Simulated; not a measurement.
Computed with DFT PBE, scalar-relativistic, plane waves, PAW. Cutoff 420 eV, Γ-centred meshes of about 0.25 Å⁻¹ or finer for metals and 0.3 Å⁻¹ for insulators (2π included), Gaussian smearing. No spin polarisation.

These relaxed cells of Ta4In all derive from the bcc lattice, more or less distorted, and differ in how Ta and In are arranged on its sites.

Cell 1.

```xyz
5
Lattice="0.0000 2.3554 11.7139 1.7170 0.0000 11.7139 1.7170 2.3554 0.0000" Properties=species:S:1:pos:R:3 pbc="T T T"
Ta    1.7170    2.3554    9.2629
Ta    1.7170    2.3554   14.1648
Ta    1.7170    2.3554    4.7069
Ta    1.7170    2.3554   18.7208
In    0.0000    0.0000    0.0000
```

Cell 2.

```xyz
5
Lattice="-3.6936 3.6936 1.7500 3.6936 -3.6936 1.7500 3.6936 3.6936 -1.7500" Properties=species:S:1:pos:R:3 pbc="T T T"
Ta    2.2917   -0.7122    1.7500
Ta    2.9814    1.4019    0.0000
Ta    1.4019    4.4058    0.0000
Ta    0.7122    2.2917    1.7500
In    0.0000    0.0000    0.0000
```

Cell 3.

```xyz
5
Lattice="-1.7251 1.7251 7.9347 1.7251 -1.7251 7.9347 1.7251 1.7251 -7.9347" Properties=species:S:1:pos:R:3 pbc="T T T"
Ta    0.0000    0.0000    3.1652
Ta    0.0000    0.0000    9.6083
Ta    0.0000    0.0000    6.2612
Ta    0.0000    0.0000   12.7042
In    0.0000    0.0000    0.0000
```

Cell 4.

```xyz
5
Lattice="2.3792 1.3736 4.8282 -2.3792 1.3736 4.8282 0.0000 -2.7472 4.8282" Properties=species:S:1:pos:R:3 pbc="T T T"
Ta    0.0000    0.0000   11.5266
Ta    0.0000    0.0000    5.8840
Ta    0.0000    0.0000    2.9581
Ta    0.0000    0.0000    8.6006
In    0.0000    0.0000    0.0000
```

Q: Which ordering is lowest in energy, and how far above it lie the others?

A: Cell 3 (I4/mmm) is lowest; cell 1 (Fmmm) lies 16 meV/atom higher, cell 2 (I4/m) lies 28 meV/atom higher and cell 4 (R-3m) lies 93 meV/atom higher. Cell 3, 18.9 Å³/atom, no gap on its mesh: Ta on its first site is surrounded by 8 Ta at 2.86–2.92 Å, 1 Ta at 3.10 Å, 1 In at 3.17 Å and 4 Ta at 3.45 Å; Ta on its second site has 4 Ta at 2.86 Å, 4 In at 2.96 Å, 1 Ta at 3.10 Å and 5 Ta at 3.35–3.45 Å; around In lie 8 Ta at 2.96 Å, 2 Ta at 3.17 Å and 4 In at 3.45 Å. Cell 1, 18.9 Å³/atom, no gap on its mesh: around Ta on its first site lie 6 Ta at 2.84–2.91 Å, 2 In at 2.99 Å, 2 Ta at 3.26 Å, 2 In at 3.40 Å and 2 Ta at 3.43 Å; around Ta on its second site lie 8 Ta at 2.84–2.91 Å and 6 Ta at 3.26–3.43 Å; In is surrounded by 4 In at 2.91 Å, 4 Ta at 2.99 Å, 4 Ta at 3.40 Å and 2 In at 3.43 Å. Cell 2, 19.1 Å³/atom, no gap on its mesh: Ta has 4 Ta at 2.83 Å, 2 In at 2.97 Å, 3 Ta at 3.00–3.14 Å, 1 In at 3.29 Å and 4 Ta at 3.39–3.50 Å; around In lie 8 Ta at 2.97 Å, 4 Ta at 3.29 Å and 2 In at 3.50 Å. Cell 4, 18.9 Å³/atom, no gap on its mesh: Ta on its first site is surrounded by 7 Ta at 2.87–2.95 Å, 1 In at 2.96 Å, 3 In at 3.32 Å and 3 Ta at 3.34 Å; around Ta on its second site lie 5 Ta at 2.72–2.93 Å, 3 In at 2.94 Å and 6 Ta at 3.34–3.47 Å; In has 8 Ta at 2.94–2.96 Å and 6 Ta at 3.32 Å.

For metals, differences of a few meV/atom aren't resolved. Spin–orbit coupling, which can matter for Ta, is left out. With atoms moved at random, cell 1, cell 2 and cell 3 came back. Cell 4 had no clear such test and can be a saddle point. Other orderings may lie lower. Some structure types and database cells were kept out of the candidates from the start, so a known form may be missing.

Wall times, where recorded: PBE cell relaxation (4 runs, 5 atoms), 40 s to 2 min each on one thread; PBE phonon run, 4.1 min on 3 threads. They ran on AMD EPYC 9R45 (Zen 5). Launch command of the longest: `dft run input.yaml --threads 3 --pin off --max-ram 7680MiB --backend cpu --events-out ev --progress --plain --runs-dir out`. This isn't a like-for-like benchmark. The hosts were shared, so the times are rough. The program was a development build.
